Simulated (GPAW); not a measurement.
## AlCl: relaxation of the atoms with PBE

Crystal: AlCl.

```
Al Cl
1.0
     0.00000    2.84863    2.73469
     2.84863    0.00000    2.73469
     2.84863    2.84863    0.00000
Al Cl
1 1
Direct
  0.50000 0.50000 0.50000
  0.00000 0.00000 0.00000
```

The cell was built by a generator and needn't be a form met in nature.

The cell isn't the ideal one: strain = -0.04.

* Program: GPAW 26.7.0
* Task: relaxation of the atoms
* Functional: PBE
* Potentials or basis: GPAW PAW data sets (gpaw-data 1.2.1)
* Cutoff: 600 eV
* Basis: pw
* k mesh: 8 × 8 × 8
* Occupations: fermi-dirac, width 0.05 eV
* Spin: no spin polarisation
* Maxiter: 150
* Optimizer: BFGS
* Fmax: 0.02 eV/Å
* Max steps: 60
* Convergence: density=1e-05 forces=0.0001

| Property | Result |
| --- | --- |
| Band gap on the k mesh | 0.68 eV, indirect (least direct gap 0.82 eV) |

Final structure:
```
Al Cl
1.0
     0.00000    2.84863    2.73469
     2.84863    0.00000    2.73469
     2.84863    2.84863    0.00000
Al Cl
1 1
Direct
  0.50000 0.50000 0.50000
  0.00000 0.00000 0.00000
```

Levels at points of the mesh, in eV from the valence-band top:
| k point | band 2 | band 3 | band 4 | band 5 | band 6 | band 7 | band 8 | band 9 |
| --- | --- | --- | --- | --- | --- | --- | --- | --- |
| (0.00, 0.00, 0.00) | -4.97 | -4.75 | -4.75 | -3.94 | 5.14 | 5.14 | 5.44 | 5.44 |
| (0.50, 0.00, 0.50) | -7.08 | -5.85 | -5.52 | -3.28 | 2.44 | 4.11 | 5.10 | 5.83 |
| (0.50, 0.50, 0.00) | -7.16 | -5.74 | -5.74 | -3.33 | 2.33 | 4.64 | 5.17 | 5.17 |
| (0.50, 0.50, 0.50) | -7.98 | -5.01 | -5.00 | 0.00 | 0.82 | 2.24 | 2.50 | 7.40 |

It took 18 s on 1 thread of Arm Neoverse V2, on a shared host, peak memory 0.17 GiB.

Caveat: the density grid can change from cell to cell, which puts small steps into energies and stress; the relaxation stopped at its first step, so nothing moved; the real-space grid changes only in steps as the cell moves. A k mesh can miss the band edges.
